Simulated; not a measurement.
This AlIn₅Sb₆ structure is the end of a relaxation. The cell was found from a structure generator's guess, not taken from experiment.

Computed with an electronic-structure code, DFT PBE, scalar-relativistic, plane waves, PAW. Cutoff 420 eV, Γ-centred mesh, Gaussian smearing, no spin polarisation.

```
Al In Sb
1.0
     4.64176    0.00000    0.00000
    -2.32088    4.01988    0.00000
     0.00000    0.00000   22.76020
Al In Sb
1 5 6
Direct
  0.33333 0.66667 0.33326
  0.00000 0.00000 0.00270
  0.33333 0.66667 0.83341
  0.66667 0.33333 0.66411
  0.00000 0.00000 0.49501
  0.66667 0.33333 0.17207
  0.33333 0.66667 0.95942
  0.66667 0.33333 0.79011
  0.00000 0.00000 0.62089
  0.33333 0.66667 0.45169
  0.66667 0.33333 0.29865
  0.00000 0.00000 0.12868
```

Formation energies are uncorrected and refer to the elements' standard structures at the same level.

(1) Find its symmetry and describe it.

(2) How far does it lie from the elements in energy?

(3) Is it a metal?

Results:

(1) P3m1 (No. 156), with Al and In ordered on zinc blende sites. Conventional cell: a = 4.642 Å, c = 22.760 Å. Al has 4 Sb at 2.70–2.79 Å; around In on its first site lie 4 Sb at 2.86–2.87 Å; around In on its second site lie 4 Sb at 2.86–2.87 Å; around Sb on its first site lie 4 In at 2.86–2.87 Å; 8 more sites not described.

(2) −0.12 eV/atom. It lies below the elements, which doesn't yet make it stable against other compounds or structures.

(3) There is no gap on the 12×12×2 mesh, but valence and conduction bands meet within 0.015 eV, so at this level it has a zero gap rather than a metal's Fermi surface.

The last run used a 12×12×2 mesh (in the run's order of axes) for its 12-atom cell and Gaussian smearing of 0.10 eV. These runs have no spin–orbit coupling, which can matter for Sb. The zero gap may come from the functional, which often closes small gaps. Symmetry constrained the relaxation, so the result can be a saddle point.

Wall time of the runs with 12 atoms in the input, where recorded: PBE single point, 4.1 s; PBE cell relaxation, 50 s. They ran on 4 threads of Intel Xeon 6975P-C (Granite Rapids). Launch command: `dft run input.yaml --threads 4 --pin off --max-ram 8192MiB --backend cpu --events-out ev --progress --plain --runs-dir out`. Each time covers all that its run computed. The hosts were shared with other jobs. The program was a development build.
